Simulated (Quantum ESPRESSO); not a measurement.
Crystal: CuO.

```
CELL_PARAMETERS angstrom
2.55255 0.00000 0.00000
0.00000 2.55255 0.00000
0.00000 0.00000 2.55255
ATOMIC_POSITIONS crystal
Cu 0.00000 0.00000 0.00000
O 0.50000 0.50000 0.50000
```

Measurements of this composition are mostly on another form, of space group No. 15.

Base run:

| Item | Value |
| --- | --- |
| Program | Quantum ESPRESSO 7.5 |
| Functional | PBEsol |
| Potentials or basis | SSSP 1.3 efficiency PBE |
| Cutoff | 748 eV |
| Density cutoff | 5987 eV |
| k mesh | 10 × 10 × 10 |
| Occupations | fermi-dirac, width 0.05 eV |
| Spin | no spin polarisation |
| Hubbard terms | Cu d U = 2 eV |

Its results: band gap on the k mesh none (metal or under the smearing width); pressure 11.0 GPa.

Task: The run is repeated on the same cell with these changes: hubbard terms from Cu d U = 2 eV to none. What comes out?

Result: Band gap on the k mesh none (metal or under the smearing width); pressure 9.4 GPa.

Caveats: the potentials were made for another functional, which shifts forces and pressure; an odd number of electrons without spin polarisation forces a metal; a magnetic or distorted state may lie lower; the run has no spin polarisation; U without spin polarisation on a metal has little footing (some runs); semilocal functionals often make such compounds metallic where correlation or magnetic order opens a gap, which also shifts bond lengths (some runs).

Not every run made on this cell is shown here.

Wall time of the runs with 2 atoms in the input: PBEsol single point, 23 s; PBEsol+U single point, 33 s. They ran on one thread of AMD EPYC 7571. Launch command: `OMP_NUM_THREADS=1 pw.x -in pw.in > pw.out`. The times give a sense of scale, and aren't a controlled comparison. The hosts were shared with other jobs.
